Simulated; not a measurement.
## WS2: rattling a relaxed structure

The cell was found from a structure generator's guess, not taken from experiment.

All numbers below come from DFT PBE+D3(BJ), scalar-relativistic, plane waves, PAW. Cutoff 420 eV; k points 18×18×8 on the computed 3-atom cell (Γ-centred); Gaussian smearing, width 0.10 eV; no spin polarisation.

The cell below (3 atoms, space group P-3m1 (No. 164)) is relaxed within its symmetry.

```yaml
crystal:
  lattice:
    - [3.18754, 0.00000, 0.00000]
    - [-1.59377, 2.76049, 0.00000]
    - [0.00000, 0.00000, 5.88457]
  atoms:
    - { symbol: W, position: [0.00000, 0.00000, 0.00000] }
    - { symbol: S, position: [0.66667, 0.33333, 0.73292] }
    - { symbol: S, position: [0.33333, 0.66667, 0.26708] }
```

For the test a repeat of it with 6 atoms (edges 3.19, 5.52, 5.88 Å) was strained at random (σ = 1.5 % a component), the atoms were moved at random (σ = 0.15 Å), and all was relaxed again on a coarse 6×4×4 mesh (in the run’s order of axes) with 0.20 eV smearing, with no symmetry imposed.

Spin–orbit coupling, which can matter for W, is left out. The cell is a metal run without spin; a magnetic state may lie lower.

**Question.** Is the structure stable against such a distortion?

**Answer.** It doesn't return. The energy falls by 94 meV/atom on that mesh, the volume changes by 3.4 %, and the end has space group P2_1/m (No. 11) at a loose tolerance. Relaxed again on an 8×12×6 mesh with 0.10 eV smearing, the new structure lies 100 meV/atom below the first (mesh in the axes of the run's cell; the cell below is made exact in the group named). Space group P2_1/m (No. 11), monoclinic, a = 5.695 Å, b = 3.213 Å, c = 5.822 Å, β = 90.3°. W has 6 S at 2.38–2.51 Å and 2 W at 2.79 Å; S on its first site is surrounded by 3 W at 2.38–2.41 Å; S on its second site has 3 W at 2.46–2.51 Å.

```yaml
crystal:
  lattice:
    - [5.69524, 0.00000, 0.00000]
    - [0.00000, 3.21288, 0.00000]
    - [-0.03436, 0.00000, 5.82178]
  atoms:
    - { symbol: W, position: [0.29968, 0.25000, 0.49065] }
    - { symbol: W, position: [0.70032, 0.75000, 0.50935] }
    - { symbol: S, position: [0.40813, 0.75000, 0.20810] }
    - { symbol: S, position: [0.91821, 0.25000, 0.27178] }
    - { symbol: S, position: [0.59187, 0.25000, 0.79190] }
    - { symbol: S, position: [0.08179, 0.75000, 0.72822] }
```

Wall times, where recorded: PBE+D3(BJ) single point (6 atoms), 5.4 s; PBE+D3(BJ) cell relaxation (3 runs, 3 to 6 atoms), 65 s to 2.6 min each. They ran on one thread of Arm Neoverse V2. Launch command: `dft run input.yaml --threads 1 --pin off --max-ram 2048MiB --backend cpu --events-out ev --progress --plain --runs-dir out`. This isn't a like-for-like benchmark. The hosts were shared, and the program was a development build.
